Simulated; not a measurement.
All numbers below come from DFT PBE, scalar-relativistic, plane waves, PAW. All cells share a 420 eV cutoff and Γ-centred k meshes spaced about 0.3 Å⁻¹ or finer (0.25 for metals, 2π included). No spin polarisation.

Relaxed structures of Zn₂O, with energies over the first row. Coordination counts O atoms around Zn (those within 1.25 times the shortest such distance or 1.15 times the sum of covalent radii, 1.27 where that leaves under three; the shortest distance is added where it exceeds 1.18 times the sum of covalent radii; a slash parts the counts of unlike sites).

```csv
#,form,sites,V (Å³/atom),coordination,ΔE (meV/atom)
1,P3m1,"Zn 1b, 1c, 1a, 1b; O 1a, 1b",13.9,Zn 1/1 from 3.0 Å/3/4,0
2,"anti-cadmium iodide type, P-3m1",Zn 2d; O 1a,12.2,Zn 3,75
3,R-3m,Zn 6c; O 3a,13.5,Zn 3,125
```

A further structure, relaxed alike:

```
CELL_PARAMETERS angstrom
1.50127 0.86676 4.71041
-1.50127 0.86676 4.71041
0.00000 -1.73352 4.71041
ATOMIC_POSITIONS crystal
Zn 0.76038 0.76038 0.76038
Zn 0.23962 0.23962 0.23962
O 0.00000 0.00000 0.00000
```

Problem. Where does it fall in the ranking, and at what energy?

Solution. It is the highest, 140 meV/atom above row 1, with space group R-3m (No. 166) and 12.3 Å³/atom; it is of the anti-cadmium chloride type. Counting O atoms around Zn, this cell has Zn 3 and row 1 has Zn 1/1 from 3.0 Å/3/4. Zn is surrounded by 3 O at 2.18 Å, 3 Zn at 2.69 Å, 6 Zn at 3.00 Å and 3 Zn at 3.17 Å; O is surrounded by 6 Zn at 2.18 Å.

For metals, differences of a few meV/atom aren't resolved. Trial moments fell under 0.15 μB along the way in P3m1, P-3m1 and R-3m; another start might hold them. With atoms moved at random, row 1 ended within 5 meV/atom of its own energy, in a cell of lower symmetry. Other cells relaxed within their symmetry can be saddle points.

Wall time of the runs, where recorded: PBE single point (8 runs, 3 to 6 atoms), 8.3 to 35 s each on one thread; PBE cell relaxation (4 runs, 3 to 6 atoms), 46 s to 5.6 min each on one thread; PBE phonon run, 32 min on 3 threads. They ran on Intel Xeon at 2.5 GHz (Skylake/Cascade Lake). Launch command of the longest: `dft run input.yaml --threads 3 --pin off --max-ram 7680MiB --backend cpu --events-out ev --progress --plain --runs-dir out`. This isn't a like-for-like benchmark. The hosts were shared, and the program was a development build.
